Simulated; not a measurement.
Trial structures of ZnGe2N2: starts and ends

Computed with DFT PBE, scalar-relativistic, plane waves, PAW. Settings: cutoff 420 eV, Γ-centred meshes spaced at most about 0.3 Å⁻¹, and about 0.25 Å⁻¹ or finer for metals (2π included), Gaussian smearing. No spin polarisation in the final relaxations.

Each guess was relaxed in cell and atoms at zero pressure, within the symmetry of its start. All energies are static (0 K, no zero-point motion). Coordination counts N atoms around Ge and Zn (those within 1.25 times the shortest such distance or 1.15 times the sum of covalent radii; a plus sign parts nearer from farther groups; the shortest distance is added where it is long for a bond; a slash parts the counts of unlike sites).

```tsv
guess	made from	start group	V start (Å³/atom)	end group	V end (Å³/atom)	coordination at the end	gap on mesh (eV)	E over the lowest end (meV/atom)
1	La2Ni2I type	P-6m2	15.1	P-6m2	19.7	Zn 6 from 2.8 Å, Ge 6+6 from 3.4 Å	0	271
2	NiH2O2 type	C2	19.7	C2	14.8	Zn 4, Ge 3	0.76	0
3	Sr2ZnP2 type	P-6m2	16.8	P-6m2	19.8	Zn 6+6 from 3.4 Å, Ge 6 from 2.9 Å/6+6 from 3.4 Å	0	424
4	Pb2ClO2 type	I4/mmm	13.5	I4/mmm	12.9	Zn 8 from 2.9 Å, Ge 4	0	316
5	MgAl2Si2 type	P-3m1	18.1	P-3m1	15.5	Zn 6 from 3.5 Å, Ge 3	0	14
6	random cell	P-6m2	18.0	?	?	?	?	?
7	AlFe2B2 type	Cmmm	12.8	Cmmm	15.1	Zn 8 from 3.5 Å, Ge 4	0	449
```

Guess 6 as it starts:

```cif
data_structure
_symmetry_space_group_name_H-M 'P 1'
_symmetry_Int_Tables_number 1
_cell_length_a 4.9384
_cell_length_b 4.9384
_cell_length_c 4.2724
_cell_angle_alpha 90.000
_cell_angle_beta 90.000
_cell_angle_gamma 120.000
_cell_volume 90.24
loop_
_atom_site_label
_atom_site_type_symbol
_atom_site_fract_x
_atom_site_fract_y
_atom_site_fract_z
_atom_site_occupancy
Zn1 Zn 0.33333 0.66667 0.50000 1
Ge1 Ge 0.00000 0.00000 0.00000 1
Ge2 Ge 0.00000 0.00000 0.50000 1
N1 N 0.66667 0.33333 0.50000 1
N2 N 0.33333 0.66667 0.00000 1
```

Question: Predict the end of this guess and its energy over the lowest end.

Answer: It ends in space group P-6m2 (No. 187), with a = 3.986 Å, c = 5.088 Å, 14.0 Å³/atom and no gap. It lies 0.88 eV/atom over the lowest end, above guess 7 and so the highest of the set. The shortest distance is 2.30 Å (Ge–N, Zn–Ge and Zn–N) in this end and 2.03 Å (Ge–N) in the lowest (guess 2). This end holds Ge–Ge chains (shortest 2.54 Å); in the lowest (guess 2) the shortest Ge–Ge distance is 3.04 Å.

```yaml
crystal:
  lattice:
    - [3.98639, 0.00000, 0.00000]
    - [-1.99319, 3.45231, 0.00000]
    - [0.00000, 0.00000, 5.08801]
  atoms:
    - { symbol: Zn, position: [0.33333, 0.66667, 0.50000] }
    - { symbol: Ge, position: [0.00000, 0.00000, 0.00000] }
    - { symbol: Ge, position: [0.00000, 0.00000, 0.50000] }
    - { symbol: N, position: [0.66667, 0.33333, 0.50000] }
    - { symbol: N, position: [0.33333, 0.66667, 0.00000] }
```

Energies over the elements count from the elements' standard structures at the same level (N₂ as a molecule), with no fitted energy shifts.

Question: Is the lowest end bound against the elements?

Answer: No: its formation energy is +0.312 eV/atom. A positive value: parting into the elements would lower its energy.

For metals, differences of a few meV/atom aren't resolved. Weakly bound directions are ill-defined at this level, which has no dispersion term (C2, P-3m1, Cmmm), and this can change margins and order among such cells. Kohn–Sham gaps at this level usually fall short of measured ones. The zero gap of P-3m1, I4/mmm, Cmmm may come from the functional, which often closes small gaps. Cells relaxed within their symmetry can be saddle points. A lower structure may well exist outside this small set. Some structure types and database cells were kept out of the candidates from the start, so a known form may be missing.

Cost: 7 of the runs behind this (PBE cell relaxation; inputs of 5 atoms) took 36 s to 8.1 min of wall time each (median 68 s), on one thread of Intel Xeon Platinum 8488C (Sapphire Rapids). Launch command: `dft run input.yaml --threads 1 --pin off --max-ram 2560MiB --backend cpu --events-out ev --progress --plain --runs-dir out`. The hosts were shared with other jobs. The program was a development build.
